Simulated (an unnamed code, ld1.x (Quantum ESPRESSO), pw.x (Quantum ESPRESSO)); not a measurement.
From atom to crystal: TM potential for nitrogen

```json
{
  "Element": "nitrogen (N)",
  "Generator": "ld1.x (Quantum ESPRESSO) 7.5",
  "Type": "norm-conserving Troullier–Martins (Kleinman–Bylander form)",
  "Functional": "PBE",
  "Relativity": "scalar-relativistic",
  "Frozen core": "[He]",
  "Valence charge": "5",
  "Reference configuration": "2s2 2p3",
  "Partial waves": "2s (bound): rc 0.90 bohr; 2p (bound): rc 2.50 bohr; 3d channel at 0.3 Ry: rc 2.60 bohr",
  "Local potential": "all-electron potential smoothed inside 0.85 bohr (lloc = -1)",
  "Core correction": "a·sin(br)/r model core inside 0.55 bohr"
}
```

Atomic tests: cutoffs needed: 50 Ry and 140 Ry (the cutoffs (Ry, on a coarse ladder) from which the occupation-weighted sum of valence levels, in a spherical-Bessel basis at the reference potential, stays within 10 and 1 mRy of its value at 400 Ry); ghost test: no extra level below or beside the all-electron valence levels (s, p, d, f tested) (spherical-Bessel basis up to 400 Ry, 20 bohr box); configuration tests: 1 of 7 tests not solved or not reliable.

Crystal test: sc N in pw.x 7.5, no spin, 17³ k-points, Fermi–Dirac smearing 0.01 Ry, cutoffs 170/680 Ry. The reference is all-electron LAPW (unnamed code) with the same functional, mesh and smearing; V0 and B0 come from Birch–Murnaghan fits to the pressures at five volumes. Errors are pseudo minus all-electron; Δ is the rms difference of the E(V) curves that follow from these fits, minima aligned, over ±6 % about the mean V0. Mesh and smearing are coarse, so the numbers serve the comparison and aren't converged zero-temperature values; the lattice is a test structure that the element need not adopt. Spin polarisation is left out.

All-electron: a0 = 1.866 Å (V0 = 6.50 Å³/atom), B0 = 181.9 GPa.

**Question.** How far does the potential miss the all-electron equation of state?

**Answer.** mean pressure error (GPa): +5.62; a0 (Å): 1.886; a0 error (%): +1.09; B0 error (%): -7.0; Δ (meV/atom): 8.1. The largest radius (2.60 bohr) exceeds half the bond length (1.78 bohr), so the spheres overlap, which is one possible source of error among others. This is a poor potential for the solid. Atomic configuration tests: 1 of 7 tests not solved or not reliable.

```json
{"V (Å³/atom)": "6.337", "P all-electron (GPa)": "4.71", "P pseudo (GPa)": "10.18"}
{"V (Å³/atom)": "6.503", "P all-electron (GPa)": "-0.18", "P pseudo (GPa)": "5.45"}
{"V (Å³/atom)": "6.670", "P all-electron (GPa)": "-4.61", "P pseudo (GPa)": "1.10"}
{"V (Å³/atom)": "6.837", "P all-electron (GPa)": "-8.71", "P pseudo (GPa)": "-3.02"}
{"V (Å³/atom)": "7.003", "P all-electron (GPa)": "-12.52", "P pseudo (GPa)": "-6.94"}
```

**Question.** At the middle volume, how do free energy and pressure move when the wave cutoff is lowered (ecutrho kept at four times it)?

**Answer.**

| cutoff (Ry) | shift of F (meV/atom) | shift of P (GPa) |
| --- | --- | --- |
| 76 | +63.2 | -0.41 |
| 102 | +44.1 | -1.99 |
| 136 | +7.6 | -1.23 |

Input at the middle volume:

```
&control
  calculation='scf', prefix='x', pseudo_dir='./', outdir='./tmp', tstress=.true., disk_io='none'
/
&system
  ibrav=0, nat=1, ntyp=1, ecutwfc=170, ecutrho=680, nbnd=9,
  occupations='smearing', smearing='fd', degauss=0.01
/
&electrons
  conv_thr=1e-09, mixing_beta=0.4, electron_maxstep=70
/
ATOMIC_SPECIES
N 1.0 N.UPF
CELL_PARAMETERS angstrom
  1.88238568 0.00000000 0.00000000
  0.00000000 1.88238568 0.00000000
  0.00000000 0.00000000 1.88238568
ATOMIC_POSITIONS crystal
N 0.0000 0.0000 0.0000
K_POINTS automatic
17 17 17 0 0 0
```

```bash
pw.x < N.scf.in > N.scf.out
```

Lines of the output:

```
Message from routine setup:
     using ibrav=0 with symmetry is DISCOURAGED, use correct ibrav instead
     lattice parameter (alat)  =       3.5572  a.u.
     unit-cell volume          =      45.0114 (a.u.)^3
     number of electrons       =         5.00
     number of Kohn-Sham states=            9
     kinetic-energy cutoff     =     170.0000  Ry
     charge density cutoff     =     680.0000  Ry
     scf convergence threshold =      1.0E-09
     Exchange-correlation= PBE
     number of k points=   165  Fermi-Dirac smearing, width (Ry)=  0.0100
     iteration #  1     ecut=   170.00 Ry     beta= 0.40
     c_bands:  1 eigenvalues not converged
     total energy              =     -19.63572543 Ry
     estimated scf accuracy    <       0.00278026 Ry
     iteration #  2     ecut=   170.00 Ry     beta= 0.40
     total energy              =     -19.63612146 Ry
     estimated scf accuracy    <       0.00096459 Ry
     iteration #  3     ecut=   170.00 Ry     beta= 0.40
     total energy              =     -19.63616708 Ry
     estimated scf accuracy    <       0.00001125 Ry
     iteration #  4     ecut=   170.00 Ry     beta= 0.40
     c_bands:  1 eigenvalues not converged
     c_bands:  1 eigenvalues not converged
     c_bands:  1 eigenvalues not converged
     c_bands:  1 eigenvalues not converged
     c_bands:  1 eigenvalues not converged
     c_bands:  1 eigenvalues not converged
     c_bands:  1 eigenvalues not converged
     [... 1 repeated lines left out ...]
     total energy              =     -19.63616997 Ry
     estimated scf accuracy    <       0.00000023 Ry
     iteration #  5     ecut=   170.00 Ry     beta= 0.40
     [... 2 repeated lines left out ...]
     total energy              =     -19.63617009 Ry
     estimated scf accuracy    <       0.00000002 Ry
     iteration #  6     ecut=   170.00 Ry     beta= 0.40
     the Fermi energy is    10.8875 ev
!    total energy              =     -19.63617009 Ry
     estimated scf accuracy    <          1.6E-10 Ry
     smearing contrib. (-TS)   =      -0.00173675 Ry
     The total energy is F=E-TS. E is the sum of the following terms:
     one-electron contribution =       4.03296345 Ry
     hartree contribution      =       1.52922683 Ry
     xc contribution           =      -5.25606119 Ry
     ewald contribution        =     -19.94056243 Ry
     convergence has been achieved in   6 iterations
          total   stress  (Ry/bohr**3)                   (kbar)     P=       10.96
     Message from routine punch:
     Nothing written, as per user request (disk_io='none')
```

The run at the middle volume (165 k-points, 6 iterations) took about 22 s on one core of a shared host (Neoverse-V1, 32 threads, 247 GiB, load 18).
